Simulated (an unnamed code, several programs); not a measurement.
An ordered 4-atom cell of In2SbAs on the zincblende lattice (P-4m2), relaxed with r2SCAN in the unnamed code (plane waves, PAW): space group P-4m2 (No. 115), tetragonal; a = 4.482 Å, c = 6.333 Å in the conventional setting, 31.81 Å³ an atom. As is surrounded by 4 In at 2.68 Å; In is surrounded by 2 As at 2.68 Å and 2 Sb at 2.81 Å; Sb is surrounded by 4 In at 2.81 Å. The cell was then scaled with its shape and fractional coordinates held, which makes it stiffer than a relaxed compression. These are computed values for a spin-unpolarised cell that may be hypothetical; none is a measurement.

```csv
V (Å³/atom),E (meV/atom)
29.903,19.63
31.811,0.00
32.766,4.21
33.720,15.91
```

Q: Pass a cubic E = c₀ + c₁u + c₂u² + c₃u³, with u = V − 32.050 Å³, through these points.

A: c₀ = 0.27, c₁ = +2.279, c₂ = 4.688, c₃ = -0.2667 (meV and Å³).

Q: Where is the minimum, and what bulk modulus follows?

A: dE/du = 0 at u = -0.238, so V₀ = 31.81 Å³. B = V₀ d²E/dV² = 31.81 × (2c₂ + 6c₃u) = 31.81 × 9.757 = 310 meV/Å³, and 1 meV/Å³ is 0.16022 GPa: 50 GPa. A third-order Birch-Murnaghan fit to all five points gives 31.81 Å³ and 49 GPa.

Q: Predict the energy and the pressure at the withheld volume, 30.857 Å³.

A: With u = -1.193: E ≈ 4.68 meV and P = −dE/dV ≈ +1.61 GPa. The run gives 4.67 meV and, from its stress, +1.61 GPa.

Cost: 5 of the runs behind this (r2SCAN single point; inputs of 4 atoms) took 28 to 29 s of wall time each (median 28 s), on 2 threads of Arm Neoverse N1. Launch command: `dft run input.yaml --threads 2 --pin off --max-ram 2764MiB --backend cpu --events-out ev --progress --plain --runs-dir out`. The hosts were shared, and the unnamed code was a development build.
